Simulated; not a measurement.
All numbers below come from an electronic-structure code, DFT PBE, scalar-relativistic, plane waves, PAW. All cells share a 420 eV cutoff and Γ-centred k meshes spaced at most about 0.3 Å⁻¹ (about 0.25 or finer for metals, 2π included). No spin polarisation in the final relaxations.

Temperature and zero-point effects are left out.

Two forms of HfNb2O2 were relaxed alike.

A. Space group P-3m1 (No. 164), trigonal, a = 3.274 Å, c = 7.198 Å. Hf has 6 O at 2.18 Å and 6 Nb at 3.16 Å; around Nb lie 3 O at 2.38 Å, 3 Nb at 2.84 Å and 3 Hf at 3.16 Å; O is surrounded by 3 Hf at 2.18 Å and 3 Nb at 2.38 Å.

B. Space group I4/mmm (No. 139), tetragonal, a = 3.368 Å, c = 13.469 Å. Hf is surrounded by 8 Nb at 3.17 Å and 4 Hf at 3.37 Å; Nb has 4 O at 2.11 Å and 4 Hf at 3.17 Å; O is surrounded by 4 Nb at 2.11 Å and 4 O at 2.38 Å.

**Question.** Which would you expect to be lower, and how large is the difference?

**Answer.** A is lower, by 0.34 eV/atom. A has space group P-3m1 (No. 164), 13.4 Å³/atom and no gap on its mesh; B has space group I4/mmm (No. 139), 15.3 Å³/atom and no gap. Counting O atoms around Hf and Nb (those within 1.25 times the shortest such distance or 1.15 times the sum of covalent radii; the shortest distance is added where it is long for a bond), A has Hf 6, Nb 3 and B has Hf 8 from 3.8 Å, Nb 4. The denser one is the lower, and pressure would at first widen the difference. Both come from invented guesses.

Spin–orbit coupling, which can matter for Hf, is left out. A magnetic state wasn't ruled out in cells without spin, among them P-3m1, I4/mmm. Cells relaxed within their symmetry can be saddle points.

Run times: of two of the runs behind this (PBE cell relaxation; inputs of 5 atoms), the shorter took 1.8 min of wall time and the longer 2.9 min, on one thread of Intel Xeon Platinum 8375C (Ice Lake). Launch command: `dft run input.yaml --threads 1 --pin off --max-ram 2560MiB --backend cpu --events-out ev --progress --plain --runs-dir out`. The hosts were shared with other jobs. The program was a development build.
